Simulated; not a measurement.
**NaHf: before and after**

Computed with DFT PBE, scalar-relativistic, plane waves, PAW. Settings: cutoff 420 eV, Γ-centred meshes no coarser than 0.19 Å⁻¹ for metals and 0.3 Å⁻¹ for insulators (2π included), Gaussian smearing.

The start was the CuAu (L1_0) type (P4/mmm, No. 123), relaxed within its symmetry. A cell of 8 atoms (4 times the primitive one) was then disturbed at random, relaxed without symmetry and relaxed once more on a fine mesh. The k mesh leaves about 4 meV/atom of noise in metals. Spin–orbit coupling is left out.

Before:

```cif
data_structure
_symmetry_space_group_name_H-M 'P4/mmm'
_symmetry_Int_Tables_number 123
_cell_length_a 2.8931
_cell_length_b 2.8931
_cell_length_c 6.0732
_cell_angle_alpha 90.000
_cell_angle_beta 90.000
_cell_angle_gamma 90.000
_cell_volume 50.83
loop_
_atom_site_label
_atom_site_type_symbol
_atom_site_symmetry_multiplicity
_atom_site_Wyckoff_symbol
_atom_site_fract_x
_atom_site_fract_y
_atom_site_fract_z
_atom_site_occupancy
Na1 Na 1 d 0.50000 0.50000 0.50000 1
Hf1 Hf 1 a 0.00000 0.00000 0.00000 1
```

After:

```
Na Hf
1.0
     3.04040    0.00000    0.00000
    -1.52020    2.63307    0.00000
     0.00000    0.00000    6.19621
Na Hf
1 1
Direct
  0.00000 0.00000 0.50000
  0.66667 0.33333 0.00000
```

Problem. Is this a distortion of the same structure or a reconstruction, and what lowers the energy?

Solution. A reconstruction, from P4/mmm (No. 123) to P-6m2 (No. 187). Each Na has on average 6 Na contacts in place of 4, longer on average (2.89 → 3.04 Å); each Hf has on average 6 Na contacts in place of 8, shorter on average (3.66 → 3.56 Å); each Hf has on average 6 Hf contacts in place of 4, longer on average (2.89 → 3.04 Å).

Problem. What does it gain?

Solution. 187 meV/atom, with the volume going from 25.42 to 24.80 Å³/atom. Against the elements the energy goes from 0.72 to 0.54 eV/atom, so the compound stays hypothetical.

Cost: 4 runs of about 11 core-minutes in all, on Intel Xeon 6975P-C (Granite Rapids) (shared hosts).